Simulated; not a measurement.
An input:

```yaml
crystal:
  lattice:
    - [-2.028715533, 2.028715533, 2.028715533]
    - [2.028715533, -2.028715533, 2.028715533]
    - [2.028715533, 2.028715533, -2.028715533]
  atoms:
    - { symbol: Na, position: [0.0, 0.0, 0.0] }
hamiltonian:
  xc: lda
  pseudopotentials:
    kind: paw_fr
    paw:
      Na: "pseudopotentials/Na.paw"
basis:
  ecutwfc: 420
  fft_grid_basis: typed
kpoints:
  mp_grid: { grid: [11, 11, 11], shift: [0, 0, 0] }
magnetization:
  noncollinear: true
  spin_orbit: true
scf:
  occupations: { method: fermi_dirac, width: 0.1 }
```

and its output:

```
Warning: the record states the generating functional pbe (its physics header spells it `PBE`), which answers neither for hamiltonian.xc's functional nor for the lda family's — results may be inconsistent (PPs are generated against a specific XC)
Engine: dft, x86_64-unknown-linux-gnu
Pseudopotentials: kind: paw_fr
Pseudopotential: Na, paw_fr, valence charge 9, recommended cutoff 420 eV (normal) 
Functional definition: SPW92
  exchange = slater_x
  correlation = pw_c
non-collinear run that drives no moment, with spin-orbit: no starting moment large enough to seed its density (crystal.atoms[].spin), no starting occupations that ask for one, no magnetisation constraint and no magnetic field, so the semilocal B_xc is pinned to zero
Crystal: 1 atoms, lattice volume = 33.398 Å³
Basis set: ecut = 420 eV, 627 PW (Γ)
Bands: 18, of which v1, the nominal top of the filled ones, is band 9 counted from 1 (8 counted from 0)
Symmetry: 48 space group operations + 48 with time reversal
Magnetic group: BNS 229.141 (UNI 1643), of the structure as read, at distance tolerance 3.2e-5 Å
k-points: 56 of 1331
Projection manifold: j_resolved (fully-relativistic pseudo-atomic orbitals)
Non-local potential: Na, projectors of the file, l = 0: 3, l = 1: 4, l = 2: 2
PAW form: soft (Blöchl's): semilocal exchange-correlation on the pseudo side does not see the compensation charge
PAW frozen core: Na, regenerated for the run's functional, and the local potential with it (the file was generated under x = pbe(κ = 0.804, μ = 0.2195149727645171), c = pbe(β = 0.06672455060314922))
PAW one-centre angular grid: Na, 110 points (default); XC on 64 Gauss nodes
Initial density: superposition of atomic densities (chi_scale 0.1, normalization cell)
Initial wavefunctions: pseudopotential atomic-orbital guess
Functional: x = slater, c = lda
SCF iter   1: F=—  HF=-1466.651002 eV  |F-HF|=—  |Δ(HF+E_count)|=         —  Δρ=8.93e-3  dr2=2.31e-2  dr2_m=0.00e0 (ungated)  ethr=3.10e-3  |M|=0.00e0 ∫|m|=0.00e0 μB  |m|>n=0.0e0 m-floor=0.0e0 τ_xc=0.0e0  β_m=0.30  ⟨swp⟩=5.4  Hψ=2428  notcnv=0  defer=6
spin=Noncollinear: Kerker preconditioning applied to the charge; magnetization (m_x, m_y, m_z) channels mix plain (no charge-response kernel on spin).
SCF iter   2: F=—  HF=-1466.643159 eV  |F-HF|=—  |Δ(HF+E_count)|=   7.84e-3  Δρ=5.46e-3  dr2=1.17e-2  dr2_m=0.00e0 (ungated)  ethr=2.57e-4  |M|=0.00e0 ∫|m|=0.00e0 μB  |m|>n=0.0e0 m-floor=0.0e0 τ_xc=0.0e0  β_m=0.53  ⟨swp⟩=1.2  Hψ=744  notcnv=0  defer=24
SCF iter   3: F=—  HF=-1466.638072 eV  |F-HF|=—  |Δ(HF+E_count)|=   5.09e-3  Δρ=1.79e-3  dr2=1.82e-3  dr2_m=0.00e0 (ungated)  ethr=1.30e-4  |M|=0.00e0 ∫|m|=0.00e0 μB  |m|>n=0.0e0 m-floor=0.0e0 τ_xc=0.0e0  β_m=0.77  ⟨swp⟩=2.0  Hψ=604  notcnv=0  defer=26
SCF iter   4: F=—  HF=-1466.637556 eV  |F-HF|=—  |Δ(HF+E_count)|=   5.16e-4  Δρ=1.79e-4  dr2=1.08e-5  dr2_m=0.00e0 (ungated)  ethr=2.02e-5  |M|=0.00e0 ∫|m|=0.00e0 μB  |m|>n=0.0e0 m-floor=0.0e0 τ_xc=0.0e0  β_m=0.88  ⟨swp⟩=1.0  Hψ=428  notcnv=0  defer=26
SCF iter   5: F=—  HF=-1466.637564 eV  |F-HF|=—  |Δ(HF+E_count)|=   7.47e-6  Δρ=8.58e-5  dr2=1.75e-6  dr2_m=0.00e0 (ungated)  ethr=1.20e-7  |M|=0.00e0 ∫|m|=0.00e0 μB  |m|>n=0.0e0 m-floor=0.0e0 τ_xc=0.0e0  β_m=0.94  ⟨swp⟩=2.0  Hψ=679  notcnv=0  defer=26
SCF iter   6: F=-1466.637565 eV  HF=-1466.637565 eV  |F-HF|=4.94e-8  |Δ(HF+E_count)|=   1.18e-6  Δρ=1.07e-5  dr2=3.21e-8  dr2_m=0.00e0 (ungated)  ethr=1.11e-9  |M|=0.00e0 ∫|m|=0.00e0 μB  |m|>n=0.0e0 m-floor=0.0e0 τ_xc=0.0e0  ⟨swp⟩=1.0  Hψ=1311  notcnv=0
SCF 1 converged in 6 iterations: F = -1466.637565 eV  dr2 = 3.21e-8
SCF converged after 6 iterations
Magnetization: |M| = 0.0000 μB,  M = (+0.0000, +0.0000, +0.0000) μB
Absolute magnetization: 0.0000 μB (∫|m|)
  site 0: m = (+0.0000, +0.0000, +0.0000) μB, |m| = 0.0000 μB  (R = 1.45 Å)
Free energy (F): -1466.637565 eV
Harris-Foulkes:  -1466.637565 eV  (|F-HF|=4.94e-8)
Internal energy: -1466.624671 eV  (E = F + TS)
E sigma→0 (E₀):  -1466.631118 eV
Entropy (-TS):   -0.012894 eV (-12.894 meV/atom)
Fermi energy:    2.055987 eV
--- Per-component energies (eV) ---
  E_band       = -237.409583
  E_kinetic    = 120.241992
  E_local      = -1411.729991  (includes V_loc(G=0)·N_el)
  E_nonlocal   = 116.654729
  E_hartree    = 513.282866
  E_xc         = -37.460171
  E_vxc        = -48.741932  (∫ρ·V_xc dr)
  E_paw        = -244.678163  (= ΣΔE_a)
  E_vpaw       = -40.400447  (= ΣTr[D̂ρ^β])
  E_aug_tail   = -0.000012  (compensation charges beyond the density's cutoff)
  E_ewald      = -523.076957
  E_core_change = 0.141037  (= ΣΔE_core)
  E_smearing   = -0.012894  (= −TS)
  E_closure    = 0.000000  (closes the sum)
  Σ components = -1466.637565   (vs F -1466.637565, Δ=0.00e0)
```

Run time: a run of the calculation behind this took 0.43 s of wall time on 4 threads (processor not recorded). The program was a development build.
